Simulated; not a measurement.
Theory: DFT PBE, scalar-relativistic, plane waves, PAW. Settings: cutoff 420 eV, Γ-centred meshes spaced at most about 0.3 Å⁻¹, and about 0.25 Å⁻¹ or finer for metals (2π included), Gaussian smearing. No spin polarisation in the final relaxations.

Temperature and zero-point effects are left out.

Compare these two cells of Si₂SnSe₂, each relaxed at this level.

A.

Space group P4/mmm (No. 123). a = 4.080 Å, b = 4.080 Å, c = 7.453 Å, α = 90.00°, β = 90.00°, γ = 90.00°
```json
{"atom": "Si", "site": "2g", "symmetry": "4mm", "x": "0.0000", "y": "0.0000", "z": "0.1539"}
{"atom": "Sn", "site": "1d", "symmetry": "4/mmm", "x": "0.5000", "y": "0.5000", "z": "0.5000"}
{"atom": "Se", "site": "1c", "symmetry": "4/mmm", "x": "0.5000", "y": "0.5000", "z": "0.0000"}
{"atom": "Se", "site": "1b", "symmetry": "4/mmm", "x": "0.0000", "y": "0.0000", "z": "0.5000"}
```

B.

Space group P6_3/mmc (No. 194). a = 3.483 Å, b = 3.483 Å, c = 24.803 Å, α = 90.00°, β = 90.00°, γ = 120.00°
```tsv
atom	site	symmetry	x	y	z
Si	4f	3m.	0.6667	0.3333	0.1714
Sn	2a	-3m.	0.0000	0.0000	0.0000
Se	4f	3m.	0.3333	0.6667	0.1122
```

Question: Which is lower in energy, and by how much?

Answer: B is lower, by 298 meV/atom. A has space group P4/mmm (No. 123), 24.8 Å³/atom and no gap on its mesh; B has space group P6_3/mmc (No. 194), 26.1 Å³/atom and no gap. Counting Se atoms around Si and Sn (those within 1.25 times the shortest such distance or 1.15 times the sum of covalent radii; a plus sign parts nearer from farther groups; the shortest distance is added where it is long for a bond), A has Si 1+4, Sn 4 and B has Si 3, Sn 6 from 3.4 Å. A holds Si–Si pairs (shortest 2.29 Å); in B the shortest Si–Si distance is 3.48 Å. Even the lower one lies +0.18 eV/atom against the reference forms of the elements (uncorrected), so neither is stable at this level. Both come from invented guesses. A third cell relaxed alike, in P-3m1, lies 0.34 eV/atom below the lower of the two.

No dispersion correction is applied, so the spacing and binding between layers, chains or molecules are poorly described (P6_3/mmc), and this can change margins and order among such cells. Cells relaxed within their symmetry can be saddle points.

Run times: 3 of the runs behind this (PBE cell relaxation; inputs of 5 to 10 atoms) took 52 s to 6.2 min of wall time each, on one thread of Intel Xeon Platinum 8488C (Sapphire Rapids). Launch command: `dft run input.yaml --threads 1 --pin off --max-ram 2560MiB --backend cpu --events-out ev --progress --plain --runs-dir out`. The hosts were shared, and the program was a development build.
